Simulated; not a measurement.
Relaxed sheet of LuP:

```yaml
crystal:
  lattice:
    - [3.73872, 0.00000, 0.00000]
    - [0.00000, 3.73872, 0.00000]
    - [0.00000, 0.00000, 28.00000]
  periodic: [true, true, false]
  atoms:
    - { symbol: Lu, position: [0.00000, 0.00000, 0.50000] }
    - { symbol: P, position: [0.50000, 0.50000, 0.50000] }
```

Level of theory: DFT PBE+D3(BJ), scalar-relativistic, plane waves, PAW. Plane waves to 420 eV, a k mesh through Γ of 12×12×1 on the computed 2-atom cell and Gaussian smearing (0.10 eV); no spin polarisation. No periodic images along c.

Atoms relax at each strain; gaps are the least on the k mesh and, where one was run, the band path; stress is positive in compression; a small gap beside an unstrained semimetal counts as not resolved, since a crossing can lie between the k points. Unstrained, the gap is none (metal or semimetal) and the thickness 0.000 Å.

Under biaxial strain:

| strain (%) | ΔE (meV/cell) | σxx (N/m) | σyy (N/m) | gap | thickness (Å) |
| --- | --- | --- | --- | --- | --- |
| -4 | ? | ? | ? | ? | ? |
| -2 | 41.9 | 2.49 | 2.49 | none (metal or semimetal) | 0.000 |
| +2 | 37.6 | -2.05 | -2.05 | none (metal or semimetal) | 0.000 |
| +4 | 142.0 | -3.67 | -3.67 | none (metal or semimetal) | 0.000 |
| +7 | 398.0 | -5.51 | -5.51 | not resolved | 0.000 |

(1) Fill in the missing row.

Spin-orbit coupling is left out, which matters for the bands of heavy elements. The sheet is a generated trial structure of the square type, which may not exist. Gaps are read on the k points sampled, so a band crossing between them can be missed.

## Answers

(1) ΔE (meV/cell): 175.1, σxx (N/m): 5.50, σyy (N/m): 5.50, gap: none (metal or semimetal), thickness (Å): 0.000.

The stresses at ±2 % give slopes of 114 (xx) and 114 N/m (yy), which are C11 + C12 and C22 + C12 of the sheet. The energy agrees: (ΔE₊ + ΔE₋)/(ε²·A) with A = 13.98 Å² is 228 N/m, against their sum of 227 N/m. Compression by 2 % costs more than stretching (42 against 38 meV), the usual anharmonicity of bonds.

Wall time of the runs with 2 atoms in the input, where recorded: PBE+D3(BJ) relaxation (5 runs), 10 to 14 s each; PBE+D3(BJ) cell relaxation, 94 s. They ran on 2 threads of Arm Neoverse V1. Launch command: `dft run input.yaml --threads 2 --pin off --max-ram 5632MiB --backend cpu --events-out ev --progress --plain --runs-dir out`. Each time covers all that its run computed. The hosts were shared, and the program was a development build.
